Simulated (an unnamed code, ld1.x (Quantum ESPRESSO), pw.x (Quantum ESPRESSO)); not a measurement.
## Sc: does the TM potential hold in the solid?

ld1.x (Quantum ESPRESSO) 7.5 input, shortened:

```
&input
   title='Sc', zed=21., rel=1, dft='PBESOL', iswitch=3,
   config='[Ar] 3d2 4s1 4p0'
 /
 &inputp
   pseudotype=2, tm=.true., lloc=2,
   nlcc=.true.
 /
3
4S  1  0   1.00   0.00  2.25  2.25  0.0
4P  2  1   0.00   0.00  2.95  2.95  0.0
3D  3  2   2.00   0.00  2.50  2.50  0.0
 &test
   configts(1)='3d2 4s1 4p0'
 /
```

Atomic tests: cutoffs needed: 35 Ry and 40 Ry (the cutoffs (Ry, on a coarse ladder) from which the occupation-weighted sum of valence levels, in a spherical-Bessel basis at the reference potential, stays within 10 and 1 mRy of its value at 400 Ry); ghost test: ghost states, extra bound levels that the all-electron valence spectrum of the same l lacks: s at -45.3 eV, p at -12.4 eV; a true bound ghost makes a file unfit for plane-wave use (spherical-Bessel basis up to 400 Ry, 20 bohr box); configuration tests: 3 of 7 tests not solved or not reliable.

Crystal test: fcc Sc in pw.x 7.5, no spin, 12³ k-points, Fermi–Dirac smearing 0.01 Ry, cutoffs 50/200 Ry. The reference is all-electron LAPW (unnamed code) with the same functional, mesh and smearing; V0 and B0 come from Birch–Murnaghan fits to the pressures at five volumes. Errors are pseudo minus all-electron; Δ is the rms difference of the E(V) curves that follow from these fits, minima aligned, over ±6 % about the mean V0. Mesh and smearing are coarse, so the numbers serve the comparison and aren't converged zero-temperature values; the lattice is a test structure that the element need not adopt.

```
V (Å³/atom)  P all-electron (GPa)  P pseudo (GPa)
     22.593                  2.97           30.12
     23.187                  1.42           27.90
     23.782                  0.02           25.86
     24.377                 -1.24           23.99
     24.971                 -2.38           22.29
```

All-electron: a0 = 4.566 Å (V0 = 23.79 Å³/atom), B0 = 53.1 GPa.

Pseudopotential: mean pressure error (GPa): +25.87. The pressure does not cross zero within the volumes sampled, so no fit is given. This is a poor potential for the solid. Note: ghost states, extra bound levels that the all-electron valence spectrum of the same l lacks: s at -45.3 eV, p at -12.4 eV. A true bound ghost makes a file unfit for plane-wave use. Atomic configuration tests: 3 of 7 tests not solved or not reliable.

Problem. At the middle volume, how do free energy and pressure move when the wave cutoff is lowered (ecutrho kept at four times it)?

Solution.

| cutoff (Ry) | shift of F (meV/atom) | shift of P (GPa) |
| --- | --- | --- |
| 22 | +406.5 | -19.64 |
| 30 | +41.5 | +0.30 |
| 40 | +18.3 | -0.02 |

The run at the middle volume (72 k-points, 10 iterations) took about 10 s on one core of a shared host (Neoverse-V1, 32 threads, 247 GiB, load 15).
